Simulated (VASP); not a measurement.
Crystal: GaF.

```
Ga F
1.0
     0.00000    2.57696    2.57696
     2.57696    0.00000    2.57696
     2.57696    2.57696    0.00000
Ga F
1 1
Direct
  0.25000 0.25000 0.25000
  0.00000 0.00000 0.00000
```

The cell was built by a generator and needn't be a form met in nature.

* Program: VASP 6.6.1
* Task: relaxation of cell and atoms
* Functional: PW91
* Potentials or basis: VASP PAW PBE potentials, release 64 (Ga_d, F)
* Cutoff: 600 eV
* k mesh: 9 × 9 × 9
* Occupations: fermi-dirac, width 0.05 eV
* Spin: no spin polarisation

At the start: pressure 14.1 GPa; volume 17.11 Å³/atom.

Problem. How do energy, volume and symmetry change on relaxing?

Solution. Over 13 steps the energy falls by 194.5 meV/atom and the volume is 22.58 Å³/atom (+31.9 %); space group F-43m (No. 216, to 0.05 Å).

Step by step:
```csv
step,energy change (eV),largest force (eV/Å),pressure (GPa),volume (Å³)
1,0.0000,0.0000,14.07,34.23
2,-0.3672,0.0000,2.42,42.22
3,-0.3810,0.0000,-1.26,47.30
4,-0.3891,0.0000,-0.09,45.38
5,-0.3891,0.0000,0.16,45.14
6,-0.3891,0.0000,0.11,45.14
7,-0.3891,0.0000,0.07,45.14
8,-0.3891,0.0000,0.09,45.14
9,-0.3891,0.0000,0.09,45.14
10,-0.3891,0.0000,0.10,45.14
11,-0.3891,0.0000,0.10,45.14
12,-0.3891,0.0000,0.10,45.15
13,-0.3891,0.0000,0.06,45.15
```

Final structure:
```xyz
2
Lattice="0.0000 2.8263 2.8263 2.8263 0.0000 2.8263 2.8263 2.8263 0.0000" Properties=species:S:1:pos:R:3 pbc="T T T"
Ga    1.4131    1.4131    1.4131
F     0.0000    0.0000    0.0000
```

Caveat: the volume moved by over 15 % at a fixed basis, so the end points are rough; the PAW data sets were made with another functional, which shifts forces and pressure a little.

The PW91 cell relaxation behind this (2 atoms in its input) took 3.3 min (wall time) on one MPI rank of Intel Xeon Platinum 8175M (Skylake/Cascade Lake). Launch command: `mpirun -np 1 vasp_std > vasp.out`. The host was shared, so the time is rough.
